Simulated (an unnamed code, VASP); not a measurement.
**GaSb: VASP beside the unnamed code**

```
Ga Sb
1.0
     0.00000    3.05900    3.05900
     3.05900    0.00000    3.05900
     3.05900    3.05900    0.00000
Ga Sb
1 1
Direct
  0.00000 0.00000 0.00000
  0.25000 0.25000 0.25000
```

The cell was built by a generator and needn't be a form met in nature.

Alike in both runs: task relaxation of cell and atoms; functional PBEsol; k mesh 12 × 12 × 12; occupations gaussian, width 0.1 eV; no spin polarisation.

```csv
,VASP,unnamed code
version,VASP 6.6.1,unnamed code
potentials or method,"VASP PAW PBE potentials, release 64 (Ga_d, Sb)","scalar-relativistic, plane waves, PAW"
plane-wave cutoff (eV),600,420
valence electrons in the cell,18,28
```

```tsv
	VASP	unnamed code	unnamed code less VASP
gap on the k mesh at the Fermi level, each at its own relaxed structure (eV)	none	none	-
relaxed volume (Å³/atom)	28.57	28.53	-0.039
relaxed cell length with the largest relative difference (Å)	4.323	4.321	-0.0019
```

A gap of «none» marks a metal or a gap that the smearing closes. The two sets of potentials don't hold the same shells in valence.

Caveats: the PAW data sets were made with another functional, which shifts forces and pressure a little (VASP); this crystal is a semiconductor, whose small gap the functional closes, so the metal is an error of the method. Spin-orbit coupling is left out, which matters for the levels of Sb.

How long it took:

|  | VASP | unnamed code |
| --- | --- | --- |
| wall time | not given | 8.1 s |
| run on | 1 core | 2 threads |
| processor | Intel Xeon Platinum 8488C (Sapphire Rapids) | AMD EPYC 9B14 (Zen 4) |
| launch command | `mpirun -np 1 vasp_std > vasp.out` | `dft run input.yaml --threads 2 --pin off --max-ram 5120MiB --backend cpu --events-out ev --progress --plain --runs-dir out` |

Each run was timed once on a host shared with other jobs, which can slow it. The unnamed code's time covers its whole relaxation, of 4 steps. The unnamed code was a development build.
